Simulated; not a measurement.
Relaxing arsenic (beta-Sn type)

The calculation used DFT, PBE, plane waves (420 eV) with PAW, scalar-relativistic.

k-point mesh 13×13×9, Fermi-Dirac smearing 0.1 eV, no spin polarisation. Cell and atoms relax.

Starting structure:

```
As
1.0
    -2.60104    2.60104    1.42017
     2.60104   -2.60104    1.42017
     2.60104    2.60104   -1.42017
As
2
Direct
  0.00000 0.00000 0.00000
  0.75000 0.25000 0.50000
```

Problem. What cell does the relaxation end in?

Solution. C2/c with a = 2.842 Å, b = 8.650 Å, c = 3.703 Å; 22.76 Å³ per atom against 19.22 at the start (18.4 %).

The cell has left the beta-Sn structure type; it ends in C2/c.

Problem. How much energy does the relaxation gain?

Solution. 143.7 meV per atom.

Path of the relaxation (the plane waves are chosen anew near the end, which can shift the energy a little):

```json
{"step": "0", "E − E(final) (meV/atom)": "143.71", "V (Å³/atom)": "19.216", "P (GPa)": "4.97", "max force (eV/Å)": "0.002"}
{"step": "1", "E − E(final) (meV/atom)": "132.70", "V (Å³/atom)": "21.030", "P (GPa)": "-2.50", "max force (eV/Å)": "0.005"}
{"step": "2", "E − E(final) (meV/atom)": "126.49", "V (Å³/atom)": "20.388", "P (GPa)": "-0.26", "max force (eV/Å)": "0.004"}
{"step": "3", "E − E(final) (meV/atom)": "125.94", "V (Å³/atom)": "20.284", "P (GPa)": "0.13", "max force (eV/Å)": "0.004"}
{"step": "4", "E − E(final) (meV/atom)": "125.31", "V (Å³/atom)": "20.227", "P (GPa)": "0.34", "max force (eV/Å)": "0.001"}
{"step": "5", "E − E(final) (meV/atom)": "124.98", "V (Å³/atom)": "20.258", "P (GPa)": "0.22", "max force (eV/Å)": "0.000"}
{"step": "6", "E − E(final) (meV/atom)": "124.92", "V (Å³/atom)": "20.328", "P (GPa)": "-0.04", "max force (eV/Å)": "0.002"}
{"step": "7", "E − E(final) (meV/atom)": "124.87", "V (Å³/atom)": "20.375", "P (GPa)": "-0.22", "max force (eV/Å)": "0.006"}
{"step": "8", "E − E(final) (meV/atom)": "124.49", "V (Å³/atom)": "20.457", "P (GPa)": "-0.51", "max force (eV/Å)": "0.024"}
{"step": "9", "E − E(final) (meV/atom)": "121.78", "V (Å³/atom)": "20.647", "P (GPa)": "-1.06", "max force (eV/Å)": "0.071"}
{"step": "10", "E − E(final) (meV/atom)": "87.47", "V (Å³/atom)": "21.221", "P (GPa)": "-1.68", "max force (eV/Å)": "0.277"}
{"step": "11", "E − E(final) (meV/atom)": "59.17", "V (Å³/atom)": "21.454", "P (GPa)": "3.23", "max force (eV/Å)": "0.687"}
{"step": "12", "E − E(final) (meV/atom)": "28.60", "V (Å³/atom)": "21.716", "P (GPa)": "-0.02", "max force (eV/Å)": "0.167"}
{"step": "13", "E − E(final) (meV/atom)": "18.74", "V (Å³/atom)": "22.224", "P (GPa)": "-1.29", "max force (eV/Å)": "0.058"}
{"step": "14", "E − E(final) (meV/atom)": "15.28", "V (Å³/atom)": "21.723", "P (GPa)": "0.64", "max force (eV/Å)": "0.030"}
{"step": "15", "E − E(final) (meV/atom)": "14.80", "V (Å³/atom)": "21.893", "P (GPa)": "0.06", "max force (eV/Å)": "0.008"}
{"step": "16", "E − E(final) (meV/atom)": "14.69", "V (Å³/atom)": "21.978", "P (GPa)": "0.01", "max force (eV/Å)": "0.001"}
{"step": "17", "E − E(final) (meV/atom)": "4.17", "V (Å³/atom)": "21.978", "P (GPa)": "0.80", "max force (eV/Å)": "0.001"}
{"step": "18", "E − E(final) (meV/atom)": "0.73", "V (Å³/atom)": "22.448", "P (GPa)": "0.23", "max force (eV/Å)": "0.006"}
{"step": "19", "E − E(final) (meV/atom)": "0.27", "V (Å³/atom)": "22.712", "P (GPa)": "-0.05", "max force (eV/Å)": "0.004"}
{"step": "20", "E − E(final) (meV/atom)": "0.16", "V (Å³/atom)": "22.758", "P (GPa)": "-0.03", "max force (eV/Å)": "0.011"}
{"step": "21", "E − E(final) (meV/atom)": "0.14", "V (Å³/atom)": "22.760", "P (GPa)": "-0.01", "max force (eV/Å)": "0.001"}
{"step": "22", "E − E(final) (meV/atom)": "0.00", "V (Å³/atom)": "22.760", "P (GPa)": "-0.01", "max force (eV/Å)": "0.001"}
```

The k-point mesh keeps fewer symmetry operations than the starting structure has, so the cell can leave it.

The PBE relaxation behind this (2 atoms in its input) took 7 min of wall time on one thread of Intel Xeon Platinum 8259CL (Skylake/Cascade Lake). Launch command: `dft run input.yaml --threads 1 --pin off --max-ram 3584MiB --backend cpu --events-out ev --progress --plain --runs-dir out`. The host was shared, so the time is rough. The program was a development build.
